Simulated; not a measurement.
The calculation used DFT PBE, scalar-relativistic, plane waves, PAW. All cells share a 420 eV cutoff and Γ-centred k meshes spaced at most about 0.3 Å⁻¹ (about 0.25 or finer for metals, 2π included). No spin polarisation.

All energies are static (0 K, no zero-point motion).

Two relaxed structures of Sn3Br:

A. Space group P6/mmm (No. 191), hexagonal, a = 6.481 Å, c = 3.255 Å. Around Sn lie 6 Sn at 3.24–3.26 Å and 2 Br at 3.24 Å; around Br lie 6 Sn at 3.24 Å and 2 Br at 3.26 Å.

B. Space group Pm-3n (No. 223), cubic, a = 6.170 Å. Around Sn lie 2 Sn at 3.09 Å, 4 Br at 3.45 Å and 8 Sn at 3.78 Å; Br is surrounded by 12 Sn at 3.45 Å.

Question: Which would you expect to be lower, and how large is the difference?

Answer: A is lower, by 117 meV/atom. A has space group P6/mmm (No. 191), 29.6 Å³/atom and no gap on its mesh; B has space group Pm-3n (No. 223), 29.4 Å³/atom and no gap. Counting Sn atoms around Br (those within 1.25 times the shortest such distance or 1.15 times the sum of covalent radii; the shortest distance is added where it is long for a bond), A has Br 6 from 3.2 Å and B has Br 12 from 3.4 Å. Both come from invented guesses.

In P6/mmm an odd number of electrons in the primitive cell allows no gap without spin; a larger cell or a magnetic state could open one. Cells relaxed within their symmetry can be saddle points.
